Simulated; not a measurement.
A relaxed cell of AlBP2 is given with its symmetry left out. The cell was found from a structure generator's guess, not taken from experiment.

Method: DFT PBE, scalar-relativistic, plane waves, PAW. Cutoff 420 eV, Γ-centred mesh, Gaussian smearing, no spin polarisation.

```
CELL_PARAMETERS angstrom
3.52016 0.00000 0.00000
-1.76008 3.04854 0.00000
0.00000 0.00000 6.01820
ATOMIC_POSITIONS crystal
Al 0.33333 0.66667 0.00545
B 0.66667 0.33333 0.50581
P 0.33333 0.66667 0.40250
P 0.66667 0.33333 0.83624
```

Formation energies are uncorrected and refer to the elements' standard structures at the same level. The references include black phosphorus.

**Question.** Find its symmetry and describe it.

**Answer.** P3m1 (No. 156), with Al and B ordered on wurtzite sites. Conventional cell: a = 3.520 Å, c = 6.018 Å. Al has 4 P at 2.27–2.39 Å; B has 1 P at 1.99 Å and 3 P at 2.13 Å; around P on its first site lie 3 B at 2.13 Å and 1 Al at 2.39 Å; P on its second site is surrounded by 1 B at 1.99 Å and 3 Al at 2.27 Å.

**Question.** What is its formation energy per atom?

**Answer.** −0.221 eV/atom.

**Question.** Is it a metal?

**Answer.** No, the gap on the 12×12×6 mesh is 0.51 eV.

The last run used a 12×12×6 mesh (in the run's order of axes) for its 4-atom cell and Gaussian smearing of 0.02 eV. Kohn–Sham gaps at this level usually fall short of measured ones. The reference form of P is held partly by dispersion forces, which this level lacks. A later test with randomly moved atoms came back to the same energy, though modes that don't fit the test's cell weren't probed. Another cell of AlBP2 relaxed alike, in P-4m2, lies 48 meV/atom lower, so this cell isn't the stable form at this level.

Wall times with 4 atoms in the input, where recorded: PBE single point, 2.5 s; PBE cell relaxation (4 runs), 19 to 46 s each. They ran on one thread of AMD EPYC 7R43 (Zen 3). Launch command: `dft run input.yaml --threads 1 --pin off --max-ram 2560MiB --backend cpu --events-out ev --progress --plain --runs-dir out`. This isn't a like-for-like benchmark. The hosts were shared with other jobs. The program was a development build.
